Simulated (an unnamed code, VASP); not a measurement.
# AlN (F-43m): VASP beside the unnamed code

Aim: how closely do two programs agree when they are given the same cell, functional and k mesh? The cell is taken from a series of runs on this material, whose earlier steps may have relaxed, scaled, displaced or heated it; both programs get it as it stands.

Calculated with the unnamed code; plane waves, with VASP 6.6.1 beside it; r2SCAN.

The structure was built from a prototype and need not be the compound's stable phase.

## Step 1: The starting structure

The cell holds 54 atoms: 27 Al and 27 N. Its edges and angles: a = 9.269 Å, b = 9.269 Å, c = 9.269 Å, α = 60.0°, β = 60.0°, γ = 60.0°.

As a file:

```xyz
54
Lattice="0.0000 6.5542 6.5542 6.5542 0.0000 6.5542 6.5542 6.5542 0.0000" Properties=species:S:1:pos:R:3 pbc="T T T"
Al    6.5542    6.5542    0.0000
Al    2.1847    2.1847    0.0000
Al    4.3695    4.3695    0.0000
Al    8.7389    6.5542    2.1847
Al    4.3695    2.1847    2.1847
Al    6.5542    4.3695    2.1847
Al   10.9236    6.5542    4.3695
Al    6.5542    2.1847    4.3695
Al    8.7389    4.3695    4.3695
Al    6.5542    8.7389    2.1847
Al    2.1847    4.3695    2.1847
Al    4.3695    6.5542    2.1847
Al    8.7389    8.7389    4.3695
Al    4.3695    4.3695    4.3695
Al    6.5542    6.5542    4.3695
Al   10.9236    8.7389    6.5542
Al    6.5542    4.3695    6.5542
Al    8.7389    6.5542    6.5542
Al    6.5542   10.9236    4.3695
Al    2.1847    6.5542    4.3695
Al    4.3695    8.7389    4.3695
Al    8.7389   10.9236    6.5542
Al    4.3695    6.5542    6.5542
Al    6.5542    8.7389    6.5542
Al   10.9236   10.9236    8.7389
Al    6.5542    6.5542    8.7389
Al    8.7389    8.7389    8.7389
N     1.0924    1.0924    1.0924
N     3.2771    3.2771    1.0924
N     5.4618    5.4618    1.0924
N     3.2771    1.0924    3.2771
N     5.4618    3.2771    3.2771
N     7.6466    5.4618    3.2771
N     5.4618    1.0924    5.4618
N     7.6466    3.2771    5.4618
N     9.8313    5.4618    5.4618
N     1.0924    3.2771    3.2771
N     3.2771    5.4618    3.2771
N     5.4618    7.6466    3.2771
N     3.2771    3.2771    5.4618
N     5.4618    5.4618    5.4618
N     7.6466    7.6466    5.4618
N     5.4618    3.2771    7.6466
N     7.6466    5.4618    7.6466
N     9.8313    7.6466    7.6466
N     1.0924    5.4618    5.4618
N     3.2771    7.6466    5.4618
N     5.4618    9.8313    5.4618
N     3.2771    5.4618    7.6466
N     5.4618    7.6466    7.6466
N     7.6466    9.8313    7.6466
N     5.4618    5.4618    9.8313
N     7.6466    7.6466    9.8313
N     9.8313    9.8313    9.8313
```

## Step 2: VASP: single point, r2SCAN

With cell and atoms fixed, the geometry can't cause a difference; cores, projectors, grids and the points listed under the comparison can.

Lines of VASP's logs that name or quote its potential files are left out.

INCAR reads:

```
SYSTEM = AlN
PREC = Accurate
ENCUT = 580
EDIFF = 1E-06
NELM = 120
ISMEAR = -1
SIGMA = 0.01
LREAL = Auto
ALGO = Normal
METAGGA = R2SCAN
LASPH = .TRUE.
NBANDS = 152
LORBIT = 11
LWAVE = .FALSE.
LCHARG = .FALSE.
ISIF = 2
ISYM = 2
GGA_COMPAT = .FALSE.
EFERMI = MIDGAP
LMIXTAU = .TRUE.
NCORE = 2
```

POSCAR reads:

```
AlN
1.0
    0.0000000000      6.5541898631      6.5541898631
    6.5541898631      0.0000000000      6.5541898631
    6.5541898631      6.5541898631      0.0000000000
Al N
27 27
Direct
    0.0000000000      0.0000000000      1.0000000000
    0.0000000000      0.0000000000      0.3333333333
    0.0000000000      0.0000000000      0.6666666667
    0.0000000000      0.3333333333      1.0000000000
    0.0000000000      0.3333333333      0.3333333333
    0.0000000000      0.3333333333      0.6666666667
    0.0000000000      0.6666666667      1.0000000000
    0.0000000000      0.6666666667      0.3333333333
    0.0000000000      0.6666666667      0.6666666667
    0.3333333333      0.0000000000      1.0000000000
    0.3333333333      0.0000000000      0.3333333333
    0.3333333333      0.0000000000      0.6666666667
    0.3333333333      0.3333333333      1.0000000000
    0.3333333333      0.3333333333      0.3333333333
    0.3333333333      0.3333333333      0.6666666667
    0.3333333333      0.6666666667      1.0000000000
    0.3333333333      0.6666666667      0.3333333333
    0.3333333333      0.6666666667      0.6666666667
    0.6666666667      0.0000000000      1.0000000000
    0.6666666667      0.0000000000      0.3333333333
    0.6666666667      0.0000000000      0.6666666667
    0.6666666667      0.3333333333      1.0000000000
    0.6666666667      0.3333333333      0.3333333333
    0.6666666667      0.3333333333      0.6666666667
    0.6666666667      0.6666666667      1.0000000000
    0.6666666667      0.6666666667      0.3333333333
    0.6666666667      0.6666666667      0.6666666667
    0.0833333333      0.0833333333      0.0833333333
    0.0833333333      0.0833333333      0.4166666667
    0.0833333333      0.0833333333      0.7500000000
    0.0833333333      0.4166666667      0.0833333333
    0.0833333333      0.4166666667      0.4166666667
    0.0833333333      0.4166666667      0.7500000000
    0.0833333333      0.7500000000      0.0833333333
    0.0833333333      0.7500000000      0.4166666667
    0.0833333333      0.7500000000      0.7500000000
    0.4166666667      0.0833333333      0.0833333333
    0.4166666667      0.0833333333      0.4166666667
    0.4166666667      0.0833333333      0.7500000000
    0.4166666667      0.4166666667      0.0833333333
    0.4166666667      0.4166666667      0.4166666667
    0.4166666667      0.4166666667      0.7500000000
    0.4166666667      0.7500000000      0.0833333333
    0.4166666667      0.7500000000      0.4166666667
    0.4166666667      0.7500000000      0.7500000000
    0.7500000000      0.0833333333      0.0833333333
    0.7500000000      0.0833333333      0.4166666667
    0.7500000000      0.0833333333      0.7500000000
    0.7500000000      0.4166666667      0.0833333333
    0.7500000000      0.4166666667      0.4166666667
    0.7500000000      0.4166666667      0.7500000000
    0.7500000000      0.7500000000      0.0833333333
    0.7500000000      0.7500000000      0.4166666667
    0.7500000000      0.7500000000      0.7500000000
```

KPOINTS reads:

```
Points of the shifted mesh
1
Reciprocal
 0.2500000000  0.2500000000  0.2500000000 1
```

PAW data sets: Al and N (PBE family, release 64).

Started as:

```console
$ mpirun -np 8 vasp_std
```

Numbers of over 12 decimals in the logs are rounded to 6 here.

Output:

```text
[banner, memory and clock lines left out]
running    8 mpi-ranks, on    1 nodes
[...]
|                                                                             |
|               ----> ADVICE to this user running VASP <----                  |
|                                                                             |
|     You enforced a specific xc type in the INCAR file but a different       |
|     [... a line on the potential file left out ...]
|     I HOPE YOU KNOW WHAT YOU ARE DOING!                                     |
|                                                                             |

 LDA part: xc-table for (None), standard interpolation
 POSCAR, INCAR and KPOINTS ok, starting setup
[...]
entering main loop
       N       E                     dE             d eps       ncg     rms          rms(c)
DAV:   1     0.835517043895E+03    0.83552E+03   -0.11051E+05   304   0.145E+03
DAV:   2    -0.523203850166E+03   -0.13587E+04   -0.12939E+04   368   0.290E+02
DAV:   3    -0.632233182079E+03   -0.10903E+03   -0.10809E+03   368   0.884E+01
DAV:   4    -0.633863352302E+03   -0.16302E+01   -0.16269E+01   360   0.114E+01
[...]
DAV:  24    -0.515455516407E+03   -0.34686E-05   -0.70116E-07   224   0.351E-03    0.299E-03
DAV:  25    -0.515455513049E+03    0.33584E-05   -0.75468E-07   232   0.386E-03    0.125E-03
DAV:  26    -0.515455513464E+03   -0.41550E-06   -0.16026E-07   192   0.124E-03
   1 F= -.51545551E+03 E0= -.51545551E+03  d E =0.000000E+00
```

From OUTCAR (step 2):

```text
  Total       -0.1333973     -0.1333973     -0.1333973     -0.0000000      0.0000000     -0.0000000
  in kB       -0.3795513     -0.3795513     -0.3795513     -0.0000000      0.0000000     -0.0000000
  external PRESSURE =      -0.3795513 kB  Pullay stress =       0.0000000 kB

 POSITION                                       TOTAL-FORCE (eV/Angst)
 -----------------------------------------------------------------------------------
      0.00000      0.00000      0.00000        -0.000000      0.000000      0.000000
      2.18473      2.18473      0.00000         0.000000     -0.000000     -0.000000
      4.36946      4.36946      0.00000         0.000000      0.000000      0.000000
      2.18473      0.00000      2.18473         0.000000     -0.000000     -0.000000
      4.36946      2.18473      2.18473        -0.000000      0.000000      0.000000
      6.55419      4.36946      2.18473         0.000000      0.000000     -0.000000
      4.36946      0.00000      4.36946         0.000000     -0.000000      0.000000
      6.55419      2.18473      4.36946         0.000000     -0.000000     -0.000000
      8.73892      4.36946      4.36946        -0.000000      0.000000      0.000000
      0.00000      2.18473      2.18473        -0.000000      0.000000      0.000000
      2.18473      4.36946      2.18473         0.000000     -0.000000     -0.000000
      4.36946      6.55419      2.18473         0.000000      0.000000      0.000000
      2.18473      2.18473      4.36946        -0.000000      0.000000     -0.000000
      4.36946      4.36946      4.36946        -0.000000      0.000000      0.000000
[...]
-----------------------------------------------------------------------------------
    total drift:                                0.000000      0.000000      0.000000

  FREE ENERGIE OF THE ION-ELECTRON SYSTEM (eV)
  ---------------------------------------------------
  free  energy   TOTEN  =      -515.4555134643 eV

  energy  without entropy=     -515.4555134643  energy(sigma->0) =     -515.45551346

[... 2 further parts left out ...]
[key lines of the parts left out:]
E-fermi :   8.2522
```

The run ends at a pressure of -0.04 GPa.

## Step 3: unnamed code: single point, r2SCAN

The unnamed code runs on its PAW soft_1 files.

The same cell, functional, mesh and smearing now go to the unnamed code.

input.yaml reads:

```yaml
crystal:
  lattice:
    - [0.0, 6.5541898631, 6.5541898631]
    - [6.5541898631, 0.0, 6.5541898631]
    - [6.5541898631, 6.5541898631, 0.0]
  atoms:
    - { symbol: Al, position: [0.0, 0.0, 0.0] }
    - { symbol: "N", position: [0.0833333333, 0.0833333333, 0.0833333333] }
    - { symbol: Al, position: [0.0, 0.0, 0.3333333333] }
    - { symbol: "N", position: [0.0833333333, 0.0833333333, 0.4166666667] }
    - { symbol: Al, position: [0.0, 0.0, 0.6666666667] }
    - { symbol: "N", position: [0.0833333333, 0.0833333333, 0.75] }
    - { symbol: Al, position: [0.0, 0.3333333333, 0.0] }
    - { symbol: "N", position: [0.0833333333, 0.4166666667, 0.0833333333] }
    - { symbol: Al, position: [0.0, 0.3333333333, 0.3333333333] }
    - { symbol: "N", position: [0.0833333333, 0.4166666667, 0.4166666667] }
    - { symbol: Al, position: [0.0, 0.3333333333, 0.6666666667] }
    - { symbol: "N", position: [0.0833333333, 0.4166666667, 0.75] }
    - { symbol: Al, position: [0.0, 0.6666666667, 0.0] }
    - { symbol: "N", position: [0.0833333333, 0.75, 0.0833333333] }
    - { symbol: Al, position: [0.0, 0.6666666667, 0.3333333333] }
    - { symbol: "N", position: [0.0833333333, 0.75, 0.4166666667] }
    - { symbol: Al, position: [0.0, 0.6666666667, 0.6666666667] }
    - { symbol: "N", position: [0.0833333333, 0.75, 0.75] }
    - { symbol: Al, position: [0.3333333333, 0.0, 0.0] }
    - { symbol: "N", position: [0.4166666667, 0.0833333333, 0.0833333333] }
    - { symbol: Al, position: [0.3333333333, 0.0, 0.3333333333] }
    - { symbol: "N", position: [0.4166666667, 0.0833333333, 0.4166666667] }
    - { symbol: Al, position: [0.3333333333, 0.0, 0.6666666667] }
    - { symbol: "N", position: [0.4166666667, 0.0833333333, 0.75] }
    - { symbol: Al, position: [0.3333333333, 0.3333333333, 0.0] }
    - { symbol: "N", position: [0.4166666667, 0.4166666667, 0.0833333333] }
    - { symbol: Al, position: [0.3333333333, 0.3333333333, 0.3333333333] }
    - { symbol: "N", position: [0.4166666667, 0.4166666667, 0.4166666667] }
    - { symbol: Al, position: [0.3333333333, 0.3333333333, 0.6666666667] }
    - { symbol: "N", position: [0.4166666667, 0.4166666667, 0.75] }
    - { symbol: Al, position: [0.3333333333, 0.6666666667, 0.0] }
    - { symbol: "N", position: [0.4166666667, 0.75, 0.0833333333] }
    - { symbol: Al, position: [0.3333333333, 0.6666666667, 0.3333333333] }
    - { symbol: "N", position: [0.4166666667, 0.75, 0.4166666667] }
    - { symbol: Al, position: [0.3333333333, 0.6666666667, 0.6666666667] }
    - { symbol: "N", position: [0.4166666667, 0.75, 0.75] }
    - { symbol: Al, position: [0.6666666667, 0.0, 0.0] }
    - { symbol: "N", position: [0.75, 0.0833333333, 0.0833333333] }
    - { symbol: Al, position: [0.6666666667, 0.0, 0.3333333333] }
    - { symbol: "N", position: [0.75, 0.0833333333, 0.4166666667] }
    - { symbol: Al, position: [0.6666666667, 0.0, 0.6666666667] }
    - { symbol: "N", position: [0.75, 0.0833333333, 0.75] }
    - { symbol: Al, position: [0.6666666667, 0.3333333333, 0.0] }
    - { symbol: "N", position: [0.75, 0.4166666667, 0.0833333333] }
    - { symbol: Al, position: [0.6666666667, 0.3333333333, 0.3333333333] }
    - { symbol: "N", position: [0.75, 0.4166666667, 0.4166666667] }
    - { symbol: Al, position: [0.6666666667, 0.3333333333, 0.6666666667] }
    - { symbol: "N", position: [0.75, 0.4166666667, 0.75] }
    - { symbol: Al, position: [0.6666666667, 0.6666666667, 0.0] }
    - { symbol: "N", position: [0.75, 0.75, 0.0833333333] }
    - { symbol: Al, position: [0.6666666667, 0.6666666667, 0.3333333333] }
    - { symbol: "N", position: [0.75, 0.75, 0.4166666667] }
    - { symbol: Al, position: [0.6666666667, 0.6666666667, 0.6666666667] }
    - { symbol: "N", position: [0.75, 0.75, 0.75] }
basis:
  ecutwfc: 500
  xc_grid: 2
hamiltonian:
  xc: r2scan
  pseudopotentials: { kind: paw, paw: { folder: soft_1 } }
kpoints:
  mp_grid: { grid: [1, 1, 1], shift: [0.25, 0.25, 0.25] }
scf:
  occupations: { method: fermi_dirac, width: 0.01 }
  max_iter: 80
```

Started as:

```console
$ dft run input.yaml --threads 4 --pin off --max-ram 7536MiB --backend cpu --events-out ev --progress --plain --runs-dir out
```

Output:

```text
Engine: dft, aarch64-unknown-linux-gnu
Pseudopotentials: kind: paw
Pseudopotential: Al, paw, valence charge 3, recommended cutoff 500 eV (meta_gga), soft_1/Al.paw
Pseudopotential: N, paw, valence charge 5, recommended cutoff 500 eV (meta_gga), soft_1/N.paw
Functional definition: r2SCAN
  parameter k0 = 0.174
  parameter k1 = 0.065
  parameter a1 = 4.9479
  exchange = r2scan_x(k0 = k0, k1 = k1, a1 = a1)
  correlation = r2scan_c
Crystal: 54 atoms, lattice volume = 563.102 Å³
Basis set: ecut = 500 eV, 14331 PW (Γ), exchange–correlation on 144×144×144 points (8 copies of the dense FFT grid, shifted against one another)
Bands: 162, of which v1, the nominal top of the filled ones, is band 108 counted from 1 (107 counted from 0)
Symmetry: 162 space group operations
k-points: 1
Non-local potential: Al, projectors of the file, l = 0: 2, l = 1: 2, l = 2: 1
Non-local potential: N, projectors of the file, l = 0: 2, l = 1: 2, l = 2: 1
PAW form: soft (Blöchl's): semilocal exchange-correlation on the pseudo side does not see the compensation charge
PAW frozen core: Al, regenerated for the run's functional (the file was generated under x = pbe(κ = 0.804, μ = 0.219515), c = pbe(β = 0.066725))
PAW frozen core: N, regenerated for the run's functional (the file was generated under x = pbe(κ = 0.804, μ = 0.219515), c = pbe(β = 0.066725))
PAW one-centre angular grid: Al, 302 points (default); XC on 160 Gauss nodes
PAW one-centre angular grid: N, 302 points (default); XC on 160 Gauss nodes
Initial density: superposition of atomic densities (chi_scale 0.1, normalization cell, long waves kept (reshape's long-wave potential 0.00 eV rms))
Initial wavefunctions: pseudopotential atomic-orbital guess
Functional: x = r2scan, c = r2scan; τ floored in thin density (d = 2e-4 eV/Å³)
SCF iter   1: F=—  HF=-25094.114713 eV  |F-HF|=—  |Δ(HF+E_count)|=         —  Δρ=1.36e-1  dr2=1.29e2  dr2_τ=1.50e1  ethr=3.10e-3  ⟨swp⟩=6.0  Hψ=696  notcnv=0  defer=16
preconditioner: auto → Resta (q_TF=auto, 2.326 Å⁻¹)  ε∞=3.3  [insulator: Δε(μ)=6.086 eV  Ē_g=15.228 eV  σ=0.010 eV  W_gap=1.00  n_scr=112 (ndim 8)  ℏωp=23.0 eV  f_vac=0.000  D(μ)=0.00/eV (n_scr^D=0)  ε∞_Penn≈3.3]
SCF iter   2: F=—  HF=-25062.492098 eV  |F-HF|=—  |Δ(HF+E_count)|=    3.16e1  Δρ=4.77e-2  dr2=8.81e0  dr2_τ=2.83e0  ethr=3.10e-3  ⟨swp⟩=4.0  Hψ=368  notcnv=0  defer=50
SCF iter   3: F=—  HF=-25065.137569 eV  |F-HF|=—  |Δ(HF+E_count)|=    2.65e0  Δρ=2.44e-2  dr2=2.14e0  dr2_τ=1.16e-1  ethr=3.10e-3  ⟨swp⟩=3.0  Hψ=238  notcnv=0  defer=13
automatic band count: iteration 3 solves 125 bands in place of 162: the levels show a gap, and the empty bands left out lie too high to hold charge; the band table lists the bands solved (type scf.n_extra_bands for more)
SCF iter   4: F=—  HF=-25065.426618 eV  |F-HF|=—  |Δ(HF+E_count)|=   2.89e-1  Δρ=2.13e-3  dr2=2.00e-2  dr2_τ=1.77e-3  ethr=9.90e-4  ⟨swp⟩=3.0  Hψ=223  notcnv=0  defer=13
SCF iter   5: F=—  HF=-25065.426908 eV  |F-HF|=—  |Δ(HF+E_count)|=   2.90e-4  Δρ=4.02e-4  dr2=1.18e-3  dr2_τ=3.77e-5  ethr=9.24e-6  ⟨swp⟩=2.0  Hψ=223  notcnv=0  defer=13
SCF iter   6: F=—  HF=-25065.426936 eV  |F-HF|=—  |Δ(HF+E_count)|=   2.75e-5  Δρ=5.70e-5  dr2=1.30e-5  dr2_τ=7.42e-7  ethr=5.46e-7  ⟨swp⟩=2.0  Hψ=197  notcnv=0  defer=13
SCF iter   7: F=—  HF=-25065.426723 eV  |F-HF|=—  |Δ(HF+E_count)|=   2.13e-4  Δρ=2.75e-6  dr2=4.00e-8  dr2_τ=1.94e-9  ethr=2.61e-10  ⟨swp⟩=3.0  Hψ=344  notcnv=0
SCF iter   8: F=-25065.426723 eV  HF=-25065.426723 eV  |F-HF|=3.35e-10  |Δ(HF+E_count)|=   1.86e-8  Δρ=5.12e-7  dr2=1.78e-9  dr2_τ=3.49e-11  ethr=1.85e-11  ⟨swp⟩=1.0  Hψ=387  notcnv=0
SCF 1 converged in 8 iterations: F = -25065.426723 eV  dr2 = 1.78e-9
  greatest PAW one-centre occupation: 0.795 electrons in one spin orbital (limit 2), on the N atom at site 53 (counted from 0), in its partial waves of l = 0
SCF converged after 8 iterations
Free energy (F): -25065.426723 eV
Harris-Foulkes:  -25065.426723 eV  (|F-HF|=3.35e-10)
Internal energy: -25065.426723 eV  (E = F + TS)
E sigma→0 (E₀):  -25065.426723 eV
Fermi energy:    9.250908 eV
--- Per-component energies (eV) ---
  E_band       = 318.276386
  E_kinetic    = 4266.987044
  E_local      = -5682.696041  (includes V_loc(G=0)·N_el)
  E_nonlocal   = 1174.951452
  E_hartree    = 2118.302075
  E_xc         = -2599.853007
  E_vxc        = -3182.146293  (∫ρ·V_xc dr)
  E_paw        = -16335.100162  (= ΣΔE_a)
  E_vpaw       = -664.981832  (= ΣTr[D̂ρ^β])
  E_aug_tail   = -0.000239  (compensation charges beyond the density's cutoff)
  E_vtau       = 169.555388  (kinetic-family band-sum trace: ∫τ·v_τ [+ j·A + Jᵃ·Aᵃ] dr)
  E_ewald      = -8005.596677
  E_core_change = -2.421168  (= ΣΔE_core)
  E_smearing   = -0.000000  (= −TS)
  E_closure    = -0.000000  (closes the sum)
  Σ components = -25065.426723   (vs F -25065.426723, Δ=0.00e0)
```

Elapsed: 5.7 s, on 4 threads of Arm Neoverse V2, shared host; peak memory 1.1 GiB.

## Step 4: Differences

Known differences besides the potentials themselves: VASP keeps PBE cores, the unnamed code makes them for the functional; the cutoff is 500 eV in the unnamed code and 580 eV in VASP (PREC = Accurate, projectors in real space). Total energies have different zeros and are not compared.

Compared:

```
              quantity  unnamed  VASP  difference
gap on the k mesh (eV)   5.109  5.110       0.000
```

A gap on the mesh is an upper bound, since the band edges may lie between its points.

## Step 5: What came out

```
difference in gap on the k mesh (single point, r2SCAN) : -4.2e-4 eV
```

What this shows: The difference in gap on the k mesh is -4.2e-4 eV (single point, r2SCAN), within the 0.08 eV picked in this series as the mark of a large difference. How closely two codes agree says nothing of how well the functional describes the real material.

[Lines on the potential files, build, host, timing and source positions are cut from VASP's logs without a mark.]

[Logs are printed without paths, hosts, clocks, repeated set-up lines and the standing remarks that a program may print on its own settings, such as how far it seeks lower states.]

[Hosts, paths, dates, database ids (printed as entryN), source tags and the programs' standing remarks are cut or masked in the printed files.]

[VASP runs that did not converge can be left out without a line of their own.]
